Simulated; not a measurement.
# Notes on Bi2Pt3S2

```
CELL_PARAMETERS angstrom
-4.20378 4.23679 4.22544
4.37576 -4.14423 4.30485
4.30860 4.24905 -4.13288
ATOMIC_POSITIONS crystal
Bi 0.45267 0.95317 0.43416
Bi 0.05522 0.00614 0.00252
Bi 0.01504 0.47716 0.47225
Bi 0.45858 0.49209 0.98365
Pt 0.26781 0.53250 0.32978
Pt 0.75999 0.00860 0.28654
Pt 0.24809 0.23857 0.53050
Pt 0.19766 0.74187 0.95835
Pt 0.50652 0.29867 0.22194
Pt 0.99519 0.20054 0.78090
S 0.92074 0.45661 0.96779
S 0.98435 0.92948 0.46087
S 0.58260 0.58842 0.57992
S 0.46539 0.95951 0.91993
```

The numbers come from plane-wave PAW DFT: revPBE, no spin polarisation, 420 eV, 3×3×3 (shifted by 0.5, 0.5, 0 steps) k points, fermi-dirac occupations (width 0.0638 eV). Nothing was relaxed.

Q: Which element gives electrons and which takes them?

A: Bader charges in e: Bi +0.83 to +0.91, Pt -0.35 to -0.28, S -0.44 to -0.27. In the mean Bi gives up most and S takes most.

Q: Which atom feels the largest force, and which way?

A: The largest is on Bi3: 5.17 eV/Å, components (3.33, -0.84, -3.85). It makes 175° with the line to a nearest neighbour, Pt5 at 2.39 Å, pointing away from it.

Q: What is the formation energy?

A: 0.01 eV an atom against the elements' usual phases (free molecules for gases, crystals otherwise, with no correction for O₂ or N₂), too near zero to call. Relaxing would lower it.

Q: What happens at the Fermi level?

A: It is a metal, with about 5.4 states/eV a cell as the mean within 0.25 eV of the Fermi level, mostly Bi p (39 %), Pt d (30 %) and S p (20 %).

Q: Is the cell too large or too small?

A: The pressure is 7.1 GPa (compression positive), so with the atoms held at these fractions the cell would first expand; the forces are large, so a full relaxation may end otherwise. The principal stresses -0.1, 10.0, 11.3 GPa differ, so its shape would change too.

Origin: a strained cell with displaced atoms, so it need not be a known compound. Caveats: many states at the Fermi level without spin polarisation, so a magnetic state may lie lower; the k mesh is coarse if the cell is a metal; atoms or cell far from equilibrium; forces of this functional can be a tenth off on these datasets.

The run behind this (14 atoms in its input) took 3.3 min of wall time on 2 threads (processor not recorded). Command: `dft run input.yaml --threads 2 --pin off --max-ram 2560MiB --backend cpu --events-out ev --progress --plain --runs-dir out`. The program was a development build.
